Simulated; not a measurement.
Charge transition levels of Ni started on a Be site in zincblende BeSe

Supercell of 64 atoms (a = 10.258 Å, b = 10.258 Å, c = 10.258 Å, α = 90.00°, β = 90.00°, γ = 90.00°), the single k point (¼, ¼, ¼) without its symmetry partners, the program with PAW and plane waves, without spin–orbit coupling. Each charge state was relaxed with PBEsol; where several starts ran, each row takes the lowest. The valence top and gap of the host come from its small cell on a dense mesh, with the band extrema sought between the mesh points, lined up by the mean potential. Energies hold the monopole and alignment terms (assumed dielectric constant 7) and put the Fermi level at the host's valence top.

PBEsol (host gap 2.47 eV):

```
charge  energy less that of q = +1 (eV)  moment (μB)  nearest atoms to the placed atom or the middle of the vacant sites (Å)
   +1*                            0.000          3.0                                      Se 2.31, Se 2.31, Se 2.31, Se 2.31
     0                            0.071          2.0                                      Se 2.31, Se 2.32, Se 2.32, Se 2.32
    −1                            1.467          1.0                                      Se 2.29, Se 2.32, Se 2.32, Se 2.32
```

Question: Where do the PBEsol transition levels lie? A level (q/q′) is [E(q′) − E(q)]/(q − q′).

Answer: Among the charges computed, from the valence top: (+1/0) at 0.07 eV (with a starred state); (0/−1) at 1.40 eV.

* the charge sits partly or wholly in a band of the host, so this cell can't place a level with this state, and a match or miss with it says little.

A level within a few tenths of an eV of an edge may be shallow, or near the edge only because that functional's gap is too small. A cell of this size at one k point can't place a shallow carrier.

By PBEsol the host's top filled band at this k point lies 0.22 eV below the valence top and its lowest empty band 0.59 eV above the conduction edge. A charge in those bands shifts the levels by as much, and the point-charge term doesn't apply to it.

Substitutional Ni has one well-placed level here, the (0/−1) acceptor level at 1.40 eV, slightly above the middle of the PBEsol gap. Among the charges computed, Ni is therefore negative when the Fermi level lies above it, and could trap electrons supplied by donors.

The moments fit the tetrahedral crystal field. Neutral Ni replaces Be as Ni²⁺, d⁸, with two unpaired electrons in the t₂ shell. The added electron enters the minority-spin t₂ orbitals and lowers the moment from 2.0 to 1.0 μB, as expected for d⁹. The Ni–Se distances hardly change, which by itself doesn't show how far this electron's orbital is shared with Se p states.

The moment of 3.0 μB for the positive state would suit d⁷ Ni³⁺, but equally d⁸ Ni²⁺ with a spin-aligned hole in the valence band, so it doesn't establish a deep donor level. Whether a second electron could be bound within the gap, filling the d shell, remains open.

Wall-clock times: PBEsol relaxation (3 runs, 64 atoms), 7.1 to 9.9 s each on one NVIDIA GB200 GPU, with 8 threads; PBEsol single point (6 runs), 0.6 to 31 s each on 2 to 8 threads, plus one NVIDIA GB300 GPU for one of the runs. They ran on 2 to 8 threads of Arm Neoverse V2 (where recorded), plus one NVIDIA GB200 or GB300 GPU for 4 of the runs. Launch command of the longest: `dft run in.yaml --threads 2 --pin off --max-ram 4750MiB --runs-dir r --events-out ev --progress --plain`. The times give a sense of scale, and aren't a controlled comparison. Some machines were shared, and the program was a development build.
